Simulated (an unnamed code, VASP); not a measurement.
**CsBr in VASP and in the unnamed code**

File POSCAR:

```
CsBr
1.0
    0.0000000000      4.1727823878      4.1727823878
    4.1727823878      0.0000000000      4.1727823878
    4.1727823878      4.1727823878      0.0000000000
Cs Br
1 1
Direct
    0.0000000000      0.0000000000      0.0000000000
    0.2500000000      0.2500000000      0.2500000000
```

INCAR.step1

```
SYSTEM = CsBr
PREC = Accurate
ENCUT = 520
ISMEAR = 0
SIGMA = 0.01
LREAL = .FALSE.
LASPH = .TRUE.
NELM = 80
NBANDS = 15
GGA = PE
ALGO = Normal
EDIFF = 1E-4
LWAVE = .TRUE.
LCHARG = .FALSE.
```

INCAR.step2

```
SYSTEM = CsBr
PREC = Accurate
ENCUT = 520
EDIFF = 1E-6
ISMEAR = 0
SIGMA = 0.01
LREAL = .FALSE.
LASPH = .TRUE.
NELM = 80
ALGO = Normal
ISIF = 2
LWAVE = .FALSE.
LCHARG = .FALSE.
METAGGA = R2SCAN
LMIXTAU = .TRUE.
NBANDS = 15
ISTART = 1
```

Contents of KPOINTS:

```
regular mesh
0
G
  6 6 6
  0 0 0
```

Input for the unnamed code:

```yaml
crystal:
  lattice:
    - [0.0, 4.1727823878, 4.1727823878]
    - [4.1727823878, 0.0, 4.1727823878]
    - [4.1727823878, 4.1727823878, 0.0]
  atoms:
    - { symbol: Cs, position: [0.0, 0.0, 0.0] }
    - { symbol: Br, position: [0.25, 0.25, 0.25] }
kpoints:
  mp_grid: { grid: [6, 6, 6] }
  band_path:
    path:
      - [0.0, 0.0, 0.0]
      - [-0.5, -0.5, 0.0]
      - [-0.375, -0.375, 0.25]
      - [-0.375, 0.0, 0.375]
      - [0.0, 0.0, 0.5]
      - [-0.5, -0.25, 0.25]
      - [0.25, -0.5, -0.25]
    npoints: 1
hamiltonian:
  xc: r2scan
scf:
  occupations: { method: fixed }
  n_extra_bands: 4
output:
  forces: true
  stress: true
  eigenvalues: true
  write_density: true
  write_potential: true
  elf: true
  volumetric_format: npy
```

Change from the starting cell: hydrostatic strain +2.0%.

Alike in both runs: task single point; functional r2SCAN; k mesh 6 × 6 × 6; no spin polarisation.

|  | VASP | unnamed code |
| --- | --- | --- |
| version | VASP 6.6.1 | unnamed code |
| potentials or method | VASP PAW PBE potentials, release 64 (Cs_sv, Br) | plane waves, PAW |
| plane-wave cutoff (eV) | 520 | 500 |
| occupations | gaussian, width 0.01 eV | fixed |
| valence electrons in the cell | 16 | 16 |

The unnamed code gave:

| Item | Value |
| --- | --- |
| gap on the k mesh at the Fermi level (eV) | 4.51 |
| pressure (GPa) | -0.4 |

Question: Estimate VASP's values.

Answer: gap on the k mesh at the Fermi level (eV): 4.50; pressure (GPa): -0.4.

The unnamed code warned: «xc_potential_rough_in_thin_density».

Caveats: the PAW data sets were made with another functional, which shifts forces and pressure a little (VASP); spin-orbit coupling is left out, which moves the levels of the heavy elements. A k mesh can miss the band edges.

How long it took:

- unnamed code: 6.9 s of wall time on 4 threads (processor not recorded), started by `dft run input.yaml --threads 4 --pin off --max-ram 3686MiB --backend cpu --events-out ev --progress --plain --runs-dir out`.

Each time is that of a single run on a host shared with other jobs, which can slow it. A time includes anything else that the run computed. The unnamed code was a development build. These times show the scale of the cost.
